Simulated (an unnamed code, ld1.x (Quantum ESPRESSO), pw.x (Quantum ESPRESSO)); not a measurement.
From atom to crystal: TM potential for Pb (Z = 82)

lead (Pb), norm-conserving Troullier–Martins (Kleinman–Bylander form), made with ld1.x (Quantum ESPRESSO) 7.5 (PBE, scalar-relativistic). Core [Xe] 4f14 5d10, reference 6s2 6p2. Waves: 6p (bound): rc 2.00 bohr; 6d channel at 0.45 Ry: rc 1.70 bohr; 6s (bound): rc 1.70 bohr. Local part: the s channel. Core correction: a·sin(br)/r model core, default radius (core density twice the valence density).

Crystal test: diamond Pb in pw.x 7.5, no spin, 8³ k-points, Fermi–Dirac smearing 0.01 Ry, cutoffs 100/400 Ry. The reference is all-electron LAPW (unnamed code) with the same functional, mesh and smearing; V0 and B0 come from Birch–Murnaghan fits to the pressures at five volumes. Errors are pseudo minus all-electron; Δ is the rms difference of the E(V) curves that follow from these fits, minima aligned, over ±6 % about the mean V0. Mesh and smearing are coarse, so the numbers serve the comparison and aren't converged zero-temperature values; the lattice is a test structure that the element need not adopt.

```json
{"V (Å³/atom)": "41.914", "P all-electron (GPa)": "1.43", "P pseudo (GPa)": "-5.74"}
{"V (Å³/atom)": "43.017", "P all-electron (GPa)": "0.65", "P pseudo (GPa)": "-5.92"}
{"V (Å³/atom)": "44.120", "P all-electron (GPa)": "-0.02", "P pseudo (GPa)": "-6.05"}
{"V (Å³/atom)": "45.223", "P all-electron (GPa)": "-0.59", "P pseudo (GPa)": "-6.15"}
{"V (Å³/atom)": "46.326", "P all-electron (GPa)": "-1.09", "P pseudo (GPa)": "-6.21"}
```

All-electron: a0 = 7.066 Å (V0 = 44.09 Å³/atom), B0 = 24.9 GPa.

Pseudopotential: mean pressure error (GPa): -6.09. The pressure does not cross zero within the volumes sampled, so no fit is given. This is a poor potential for the solid. The logarithmic derivative shows an extra or strongly shifted pseudo pole above the reference energy (d near 2.43 Ry).

At the middle volume, how do free energy and pressure move when the wave cutoff is lowered (ecutrho kept at four times it)?

| cutoff (Ry) | shift of F (meV/atom) | shift of P (GPa) |
| --- | --- | --- |
| 45 | +63.3 | -0.77 |
| 60 | +16.6 | -0.01 |
| 80 | +6.2 | -0.16 |

The run at the middle volume (29 k-points, 8 iterations) took about 30 s on one core of a shared host (Neoverse-V2, 32 threads, 247 GiB, load 19).
